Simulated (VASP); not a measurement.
Crystal: CsI.

```
Cs I
1.0
     0.00000    3.89321    3.89321
     3.89321    0.00000    3.89321
     3.89321    3.89321    0.00000
Cs I
1 1
Direct
  0.00000 0.00000 0.00000
  0.50000 0.50000 0.50000
```

The cell was built by a generator and needn't be a form met in nature.

Base run:

```yaml
Program: VASP 6.6.1
Functional: r2SCAN
Potentials_or_basis: VASP PAW PBE potentials, release 64 (Cs_sv, I)
Cutoff: 520 eV
k_mesh: 4 × 4 × 4
Occupations: gaussian, width 0.01 eV
Spin: no spin polarisation
```

Its results: band gap on the k mesh 4.46 eV, direct; pressure 0.0 GPa.

**Question.** The run is repeated on the same cell with these changes: functional from r2SCAN to PBE. What comes out?

**Answer.** Band gap on the k mesh 3.91 eV, direct; pressure 0.3 GPa.

r2SCAN gives the wider gap, since meta-GGAs in the generalised Kohn-Sham scheme recover part of the derivative discontinuity.

Caveats: spin-orbit coupling is left out, which moves the levels of the heavy elements; the PAW data sets were made with another functional, which shifts forces and pressure a little (some runs).

A k mesh can miss the band edges.

Wall time of the runs with 2 atoms in the input: PBE single point, 24 s; r2SCAN single point, 2 min. They ran on one MPI rank of Intel Xeon Platinum 8488C (Sapphire Rapids). Launch command: `mpirun -np 1 vasp_std > vasp.out`. The times give a sense of scale, and aren't a controlled comparison. The hosts were shared, so the times are rough.
